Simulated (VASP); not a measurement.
# SnTe (Fm-3m) in VASP: notebook

Runs on SnTe. Level: PBEsol. Tasks: single point, relaxation of the atoms.

Everything below comes from runs of VASP 6.6.1. Logs are shortened: lines on timing, memory, paths and dates and some standing lists are left out, and cuts for length are marked.

**Measured values to compare with.**

A printed reference work, textbook reports, for a bulk crystal of SnTe at 300 K: band gap 0.18 eV (direct).

The runs below are set against these values where they give the same quantity.

**1. The cell of the first run**

Symmetry: Fm-3m, No. 225, cubic system. The conventional cell has a = 6.289 Å, b = 6.289 Å, c = 6.289 Å, α = 90.00°, β = 90.00°, γ = 90.00°. Sn (site symmetry m-3m) has 6 Te at 3.14 Å within 4.1 Å. Within 4.1 Å of Te (site symmetry m-3m) lie 6 Sn at 3.14 Å.

**2. Single point, PBEsol**

Contents of INCAR:

```
SYSTEM = SnTe
ALGO = Normal
EDIFF = 1E-6
ENCUT = 500
GGA = PS
GGA_COMPAT = .False.
ISIF = 2
ISMEAR = -1
LASPH = .True.
LCHARG = .True.
LELF = .True.
LREAL = .False.
LVHAR = .True.
LWAVE = .False.
NBANDS = 17
NELM = 120
PREC = Accurate
SIGMA = 0.02
```

Contents of KPOINTS:

```
k-points
0
Gamma
  8 8 8
  0 0 0
```

Contents of POSCAR:

```
SnTe
1.0
    0.0000000000      3.1442515324      3.1442515324
    3.1442515324      0.0000000000      3.1442515324
    3.1442515324      3.1442515324      0.0000000000
Sn Te
1 1
Direct
    0.0000000000      0.0000000000      0.0000000000
    0.5000000000      0.5000000000      0.5000000000
```

Potentials or basis: VASP PAW PBE potentials, release 64 (Sn_d, Te).

Started as:

```bash
> cat potpaw_PBE.64/Sn_d/POTCAR potpaw_PBE.64/Te/POTCAR > POTCAR
> mpirun -np 1 vasp_std > vasp.out
```

OUTCAR:

```text
SYSTEM = SnTe
   EDIFF = 1E-6
   ENCUT = 500
   GGA = PS
   ISIF = 2
   ISMEAR = -1
   LASPH = .True.
   LREAL = .False.
   NELM = 120
   PREC = Accurate

 ion  position               nearest neighbor table
   1  0.000  0.000  0.000-   2 3.14   2 3.14   2 3.14   2 3.14   2 3.14   2 3.14
   2  0.500  0.500  0.500-   1 3.14   1 3.14   1 3.14   1 3.14   1 3.14   1 3.14

  LATTYP: Found a face centered cubic cell.
 ALAT       =     6.2885030648

  Lattice vectors:

 A1 = (   0.0000000000,   3.1442515324,   3.1442515324)
 A2 = (   3.1442515324,   0.0000000000,   3.1442515324)
 A3 = (   3.1442515324,   3.1442515324,   0.0000000000)

Analysis of symmetry for initial positions (statically):
=====================================================================
 Subroutine PRICEL returns:
 Original cell was already a primitive cell.

 Routine SETGRP: Setting up the symmetry group for a
 face centered cubic supercell.

 Subroutine GETGRP returns: Found 48 space group operations
 (whereof 48 operations were pure point group operations)
 out of a pool of 48 trial point group operations.

The static configuration has the point symmetry O_h .

Analysis of symmetry for dynamics (positions and initial velocities):
=====================================================================
 Subroutine PRICEL returns:
 Original cell was already a primitive cell.

 Routine SETGRP: Setting up the symmetry group for a
 face centered cubic supercell.

 Subroutine GETGRP returns: Found 48 space group operations
 (whereof 48 operations were pure point group operations)
 out of a pool of 48 trial point group operations.

The dynamic configuration has the point symmetry O_h .

 Subroutine INISYM returns: Found 48 space group operations
 (whereof 48 operations are pure point group operations),
 and found     1 'primitive' translations

----------------------------------------------------------------------------------------

                                     Primitive cell

  volume of cell :      62.1701

  direct lattice vectors                    reciprocal lattice vectors
     0.000000000  3.144251532  3.144251532    -0.159020357  0.159020357  0.159020357
     3.144251532  0.000000000  3.144251532     0.159020357 -0.159020357  0.159020357
     3.144251532  3.144251532  0.000000000     0.159020357  0.159020357 -0.159020357

  length of vectors
     4.446643161  4.446643161  4.446643161     0.275431337  0.275431337  0.275431337

  position of ions in fractional coordinates (direct lattice)
     0.000000000  0.000000000  0.000000000
     0.500000000  0.500000000  0.500000000

  ion indices of the primitive-cell ions
   primitive index   ion index
                 1           1
                 2           2

----------------------------------------------------------------------------------------

 KPOINTS: k-points

Automatic generation of k-mesh.
 Grid dimensions read from file:
 generate k-points for:    8    8    8

 Generating k-lattice:

  Cartesian coordinates                     Fractional coordinates (reciprocal lattice)
    -0.019877545  0.019877545  0.019877545     0.125000000  0.000000000  0.000000000
     0.019877545 -0.019877545  0.019877545     0.000000000  0.125000000  0.000000000
     0.019877545  0.019877545 -0.019877545     0.000000000  0.000000000  0.125000000

  Length of vectors
     0.034428917  0.034428917  0.034428917

  Shift w.r.t. Gamma in fractional coordinates (k-lattice)
     0.000000000  0.000000000  0.000000000

 Subroutine IBZKPT returns following result:
 ===========================================

 Found     29 irreducible k-points:

 Following reciprocal coordinates:
            Coordinates               Weight
  0.000000  0.000000  0.000000      1.000000
  0.125000  0.000000  0.000000      8.000000
  0.250000  0.000000  0.000000      8.000000
  0.375000  0.000000  0.000000      8.000000
  0.500000  0.000000  0.000000      4.000000
  0.125000  0.125000  0.000000      6.000000
[... 16 lines left out ...]
  0.500000  0.250000  0.125000     48.000000
 -0.375000  0.250000  0.125000     24.000000
 [... further k-points ...]
   k-points           NKPTS =     29   k-points in BZ     NKDIM =     29   number of bands    NBANDS=     17
   number of dos      NEDOS =    301   number of ions     NIONS =      2
   total plane-waves  NPLWV =  32768
   dimension x,y,z NGX =    32 NGY =   32 NGZ =   32
   dimension x,y,z NGXF=    64 NGYF=   64 NGZF=   64
   ions per type =               1   1
   NGX,Y,Z   is equivalent  to a cutoff of  11.96, 11.96, 11.96 a.u.
   NGXF,Y,Z  is equivalent  to a cutoff of  23.93, 23.93, 23.93 a.u.
 SYSTEM =  SnTe
   PREC   = accura    normal or accurate (medium, high low for compatibility)
   ISTART =      0    job   : 0-new  1-cont  2-samecut
   ICHARG =      2    charge: 1-file 2-atom 10-const
   ISPIN  =      1    spin polarized calculation?
   LNONCOLLINEAR =      F non collinear calculations
   LSORBIT =      F    spin-orbit coupling
   LASPH  =      T    aspherical Exc in radial PAW
   ENCUT  =  500.0 eV  36.75 Ry    6.06 a.u.   8.11  8.11  8.11*2*pi/ulx,y,z
   NELM   =    120;   NELMIN=  2; NELMDL= -5     # of ELM steps
   EDIFF  = 0.1E-05   stopping-criterion for ELM
   LREAL  =      F    real-space projection
   EDIFFG = 0.1E-04   stopping-criterion for IOM
   NSW    =      0    number of steps for IOM
   IBRION =     -1    ionic relax: 0-MD 1-quasi-New 2-CG
   NFREE  =      0    steps in history (QN), initial steepest desc. (CG)
   ISIF   =      2    stress and relaxation
   ISYM   =      2    0-nonsym 1-usesym 2-fastsym
   POTIM  = 0.5000    time-step for ionic-motion
   TEBEG  =    0.0;   TEEND  =   0.0 temperature during run
   PSTRESS=    0.0 pullay stress
   NELECT =      20.0000    total number of electrons
   NUPDOWN=      -1.0000    fix difference up-down
   EMIN   =  10.00;   EMAX   =-10.00  energy-range for DOS
   EFERMI =   0.00;   METHOD = LEGACY
   ISMEAR =    -1;   SIGMA  =   0.02  broadening in eV -4-tet -1-fermi 0-gaus
   EFERMI_NEDOS =   21; number of points for ismear=-14 and -15
   IALGO  =     38    algorithm
   IMIX   =      4    mixing-type and parameters
     AMIX     =   0.40;   BMIX     =  1.00
     AMIX_MAG =   1.60;   BMIX_MAG =  1.00
  volume/ion in A,a.u.               =      31.09       209.77
[... 19 lines left out ...]
  ext. energy  EPLUGINS =         0.00000000
  ---------------------------------------------------
  free energy    TOTEN  =        -8.33786538 eV

  energy without entropy =       -8.33781007  energy(sigma->0) =       -8.33783772

 E-fermi :   6.9076     XC(G=0):  -9.6819

 val. band max:        6.8270922879   @ k =   0.5000   0.0000   0.0000
 cond. band min:       6.9880084884   @ k =   0.5000   0.0000   0.0000
 fundamental gap:      0.1609162005
 Fermi energy:         6.9075506081

 k-point     1 :       0.0000    0.0000    0.0000
  band No.  band energies     occupation
      1     -14.9069      2.00000
      2     -14.9069      2.00000
      3     -14.8995      2.00000
      4     -14.8995      2.00000
      5     -14.8995      2.00000
      6      -5.9841      2.00000
[... 9 lines left out ...]
     16      11.5871      0.00000
     17      13.5529      0.00000

 k-point     2 :       0.1250    0.0000    0.0000
  band No.  band energies     occupation
      1     -14.9075      2.00000
      2     -14.9075      2.00000
      3     -14.8992      2.00000
      4     -14.8986      2.00000
      5     -14.8986      2.00000
      6      -5.8508      2.00000
[... 9 lines left out ...]
     16      11.9124      0.00000
     17      14.6736      0.00000

 k-point     3 :       0.2500    0.0000    0.0000
  band No.  band energies     occupation
      1     -14.9094      2.00000
      2     -14.9094      2.00000
      3     -14.8987      2.00000
      4     -14.8961      2.00000
      5     -14.8961      2.00000
      6      -5.4753      2.00000
[... 9 lines left out ...]
     16      12.8088      0.00000
     17      16.7146      0.00000

 k-point     4 :       0.3750    0.0000    0.0000
  band No.  band energies     occupation
      1     -14.9114      2.00000
      2     -14.9114      2.00000
      3     -14.8981      2.00000
      4     -14.8934      2.00000
      5     -14.8934      2.00000
      6      -4.9690      2.00000
[... 9 lines left out ...]
     16      14.1985      0.00000
     17      17.1487      0.00000

 k-point     5 :       0.5000    0.0000    0.0000
  band No.  band energies     occupation
      1     -14.9123      2.00000
      2     -14.9123      2.00000
      3     -14.8979      2.00000
      4     -14.8922      2.00000
      5     -14.8922      2.00000
      6      -4.6806      2.00000
[... 9 lines left out ...]
     16      15.7267      0.00000
     17      15.7267      0.00000

 k-point     6 :       0.1250    0.1250    0.0000
  band No.  band energies     occupation
      1     -14.9092      2.00000
      2     -14.9061      2.00000
      3     -14.9001      2.00000
      4     -14.8979      2.00000
      5     -14.8979      2.00000
      6      -5.8068      2.00000
[... 9 lines left out ...]
     16      12.4578      0.00000
     17      13.9266      0.00000

 k-point     7 :       0.2500    0.1250    0.0000
  band No.  band energies     occupation
      1     -14.9116      2.00000
      2     -14.9065      2.00000
      3     -14.9000      2.00000
      4     -14.8961      2.00000
      5     -14.8956      2.00000
      6      -5.5128      2.00000
[... 9 lines left out ...]
     16      13.4038      0.00000
     17      15.0892      0.00000

 k-point     8 :       0.3750    0.1250    0.0000
  band No.  band energies     occupation
      1     -14.9136      2.00000
      2     -14.9086      2.00000
      3     -14.8988      2.00000
      4     -14.8943      2.00000
      5     -14.8929      2.00000
      6      -5.0439      2.00000
[... 9 lines left out ...]
     16      14.7670      0.00000
     17      16.8478      0.00000
[... 203 lines left out ...]
      1     -14.9234      2.00000
      2     -14.9032      2.00000
      3     -14.9023      2.00000
      4     -14.8893      2.00000
      5     -14.8889      2.00000
      6      -4.4290      2.00000
[... 9 lines left out ...]
     16      16.4564      0.00000
     17      16.9054      0.00000

 k-point    20 :      -0.3750    0.3750    0.0000
  band No.  band energies     occupation
      1     -14.9207      2.00000
      2     -14.9058      2.00000
      3     -14.8996      2.00000
      4     -14.8910      2.00000
      5     -14.8897      2.00000
      6      -4.3320      2.00000
[... 9 lines left out ...]
     16      15.2701      0.00000
     17      17.5419      0.00000

 k-point    21 :       0.5000    0.5000    0.0000
  band No.  band energies     occupation
      1     -14.9255      2.00000
      2     -14.9036      2.00000
      3     -14.9019      2.00000
      4     -14.8881      2.00000
      5     -14.8881      2.00000
      6      -4.3709      2.00000
[... 9 lines left out ...]
     16      17.3984      0.00000
     17      18.0144      0.00000

 k-point    22 :       0.3750    0.2500    0.1250
  band No.  band energies     occupation
      1     -14.9142      2.00000
      2     -14.9069      2.00000
      3     -14.8998      2.00000
      4     -14.8941      2.00000
      5     -14.8937      2.00000
      6      -5.1703      2.00000
[... 9 lines left out ...]
     16      14.9545      0.00000
     17      15.1579      0.00000

 k-point    23 :       0.5000    0.2500    0.1250
  band No.  band energies     occupation
      1     -14.9156      2.00000
      2     -14.9085      2.00000
      3     -14.8981      2.00000
      4     -14.8934      2.00000
      5     -14.8918      2.00000
      6      -4.7289      2.00000
[... 9 lines left out ...]
     16      15.1173      0.00000
     17      16.4697      0.00000

 k-point    24 :      -0.3750    0.2500    0.1250
  band No.  band energies     occupation
      1     -14.9159      2.00000
      2     -14.9095      2.00000
      3     -14.8964      2.00000
      4     -14.8942      2.00000
      5     -14.8908      2.00000
      6      -4.4933      2.00000
[... 9 lines left out ...]
     16      16.2687      0.00000
     17      16.3330      0.00000

 [... further k-points ...]
[... 5 lines left out ...]
  --------------------------------------------------------------------------------------
  -------------------------------------------------------------------------------------
  Total       -0.0061656     -0.0061656     -0.0061656      0.0000000      0.0000000      0.0000000
  in kB       -0.1588933     -0.1588933     -0.1588933      0.0000000      0.0000000      0.0000000
  external PRESSURE =      -0.1588933 kB  Pullay stress =       0.0000000 kB

 VOLUME and BASIS-vectors are now :
 -----------------------------------------------------------------------------
  energy-cutoff  :      500.00
  volume of cell :       62.17
      direct lattice vectors                 reciprocal lattice vectors
     0.000000000  3.144251532  3.144251532    -0.159020357  0.159020357  0.159020357
     3.144251532  0.000000000  3.144251532     0.159020357 -0.159020357  0.159020357
     3.144251532  3.144251532  0.000000000     0.159020357  0.159020357 -0.159020357

 POSITION                                       TOTAL-FORCE (eV/Angst)
 -----------------------------------------------------------------------------------
      0.00000      0.00000      0.00000         0.000000     -0.000000      0.000000
      3.14425      3.14425      3.14425        -0.000000      0.000000     -0.000000
 -----------------------------------------------------------------------------------
    total drift:                                0.000000     -0.000000     -0.000000

  FREE ENERGIE OF THE ION-ELECTRON SYSTEM (eV)
  ---------------------------------------------------
  free  energy   TOTEN  =        -8.3378653773 eV

  energy  without entropy=       -8.3378100658  energy(sigma->0) =       -8.33783772
```

Run time: 17 s. Hardware: 1 thread of Intel Xeon 8481C, shared host; peak memory 0.19 GiB.

What came out:

* Free energy: -8.3379 eV
* Pressure: 0.0 GPa
* Band gap on the k mesh: 0.16 eV

Caveat: semilocal functionals underestimate gaps, and a narrow one can read as zero; the PAW data sets were made with another functional, which shifts forces and pressure a little; spin-orbit coupling is left out, which moves the levels of the heavy elements. A k mesh can miss the band edges.

**3. Relaxation of the atoms, PBEsol**

This run uses another cell than the first one, of 30.66 Å³/atom.

Contents of INCAR:

```
ALGO = Normal
EDIFF = 1E-7
EDIFFG = -0.015
ENCUT = 450
GGA = PS
GGA_COMPAT = F
IBRION = 2
ISIF = 2
ISMEAR = -1
LASPH = T
LCHARG = F
LREAL = F
LWAVE = F
NELM = 120
NELMIN = 4
NSW = 80
PREC = Accurate
SIGMA = 0.02
```

Contents of KPOINTS:

```
k-points
0
Gamma
  8 8 8
```

Contents of POSCAR:

```
SnTe
1.0
    0.0000000000      3.1297027185      3.1297027185
    3.1297027185      0.0000000000      3.1297027185
    3.1297027185      3.1297027185      0.0000000000
Sn Te
1 1
Direct
    0.0000000000      0.0000000000      0.0000000000
    0.5000000000      0.5000000000      0.5000000000
```

Potentials or basis: VASP PAW PBE potentials, release 64 (Sn_d, Te).

Started as:

```bash
> cat potpaw_PBE.64/Sn_d/POTCAR potpaw_PBE.64/Te/POTCAR > POTCAR
> mpirun -np 1 vasp_std > vasp.out
```

Run time: 17 s. Hardware: 1 thread of Intel Xeon 8481C, shared host; peak memory 0.18 GiB.

Results (log left out):

- Free energy: -8.3359 eV
- Pressure after relaxing: 0.7 GPa
- Band gap on the k mesh: 0.20 eV

Final structure:
```yaml
crystal:
  lattice:
    - [0.00000, 3.12970, 3.12970]
    - [3.12970, 0.00000, 3.12970]
    - [3.12970, 3.12970, 0.00000]
  atoms:
    - { symbol: Sn, position: [0.00000, 0.00000, 0.00000] }
    - { symbol: Te, position: [0.50000, 0.50000, 0.50000] }
```

Levels at points of the mesh, in eV from the valence-band top:
```tsv
k point	band 8	band 9	band 10	band 11	band 12	band 13
(0.00, 0.00, 0.00)	-2.12	-2.12	-2.12	3.44	3.44	3.44
(0.50, 0.00, 0.00)	-1.78	-1.78	0.00	0.20	0.38	0.38
(0.50, 0.50, 0.00)	-5.68	-3.78	-3.78	2.08	5.08	5.08
```

Caveat: the relaxation stopped at its first step, so nothing moved; semilocal functionals underestimate gaps, and a narrow one can read as zero; the PAW data sets were made with another functional, which shifts forces and pressure a little; spin-orbit coupling is left out, which moves the levels of the heavy elements.

**4. Relaxation of the atoms, PBEsol**

This run uses another cell than the first one, of 31.28 Å³/atom.

Contents of INCAR:

```
PREC = Accurate
ENCUT = 450
EDIFF = 1E-7
ISMEAR = -1
SIGMA = 0.02
LREAL = F
LASPH = T
NELM = 120
ALGO = Normal
ISIF = 2
LWAVE = F
LCHARG = F
GGA = PS
IBRION = 2
NSW = 80
EDIFFG = -0.01
GGA_COMPAT = F
NELMIN = 4
```

Contents of KPOINTS:

```
Automatic mesh
0
Gamma
  8 8 8
```

Contents of POSCAR:

```
SnTe
1.0
    0.0000000000      3.1508500000      3.1508500000
    3.1508500000      0.0000000000      3.1508500000
    3.1508500000      3.1508500000      0.0000000000
Sn Te
1 1
Direct
    0.0000000000      0.0000000000      0.0000000000
    0.5000000000      0.5000000000      0.5000000000
```

Started as:

```bash
> cat potpaw_PBE.64/Sn_d/POTCAR potpaw_PBE.64/Te/POTCAR > POTCAR
> mpirun -np 1 vasp_std > vasp.out
```

It took 19 s on 1 thread of Intel Xeon 8481C, shared host; peak memory 0.18 GiB.

Results (log left out):

```
Free energy             : -8.3376 eV
Pressure after relaxing : -0.3 GPa
Band gap on the k mesh  : 0.14 eV
```

Final structure:
```
Sn Te
1.0
     0.00000    3.15085    3.15085
     3.15085    0.00000    3.15085
     3.15085    3.15085    0.00000
Sn Te
1 1
Direct
  0.00000 0.00000 0.00000
  0.50000 0.50000 0.50000
```

Levels at points of the mesh, in eV from the valence-band top:
| k point | band 6 | band 7 | band 8 | band 9 | band 10 | band 11 | band 12 | band 13 | band 14 |
| --- | --- | --- | --- | --- | --- | --- | --- | --- | --- |
| (0.00, 0.00, 0.00) | -12.77 | -4.66 | -2.08 | -2.08 | -2.08 | 3.38 | 3.38 | 3.38 | 4.77 |
| (0.50, 0.00, 0.00) | -11.48 | -8.31 | -1.74 | -1.74 | 0.00 | 0.14 | 0.40 | 0.40 | 7.74 |
| (0.50, 0.50, 0.00) | -11.18 | -6.44 | -5.55 | -3.70 | -3.70 | 2.15 | 4.96 | 4.96 | 6.42 |

Caveat: the relaxation stopped at its first step, so nothing moved; semilocal functionals underestimate gaps, and a narrow one can read as zero; the PAW data sets were made with another functional, which shifts forces and pressure a little; spin-orbit coupling is left out, which moves the levels of the heavy elements.

**5. Overview**

| task | cell | cutoff (eV) | gap on the mesh (eV) | pressure (GPa) |
| --- | --- | --- | --- | --- |
| single point | a = 4.447 Å, angles 60.0°, 2 atoms | 500 | 0.16 | 0.0 |
| relaxation of the atoms | atoms relaxed from a = 4.426 Å, angles 60.0°, 2 atoms | 450 | 0.20 | 0.7 |
| relaxation of the atoms | atoms relaxed from a = 4.456 Å, angles 60.0°, 2 atoms | 450 | 0.14 | -0.3 |

Alike in all rows: level PBEsol; potentials or basis VASP PAW PBE potentials, release 64 (Sn_d, Te); no spin polarisation; k mesh 8 × 8 × 8; smearing fermi-dirac 0.02 eV.

Caveats: semilocal functionals underestimate gaps, and a narrow one can read as zero; the PAW data sets were made with another functional, which shifts forces and pressure a little; spin-orbit coupling is left out, which moves the levels of the heavy elements; the relaxation stopped at its first step, so nothing moved (at least some runs).

Absolute energies hang on the potentials; compare differences alone.

**6. Comparison with measurements**

Step 4. Against the measured gap of SnTe, 0.18 eV (direct; 300 K; a printed reference work, textbook), the calculated 0.14 eV is off by -0.04 eV. Spin-orbit coupling on Sn, Te is left out. The value is that of PBEsol on a finite k mesh, which can miss the band edges, without temperature or zero-point motion. Semilocal functionals fall short of measured gaps as a rule.
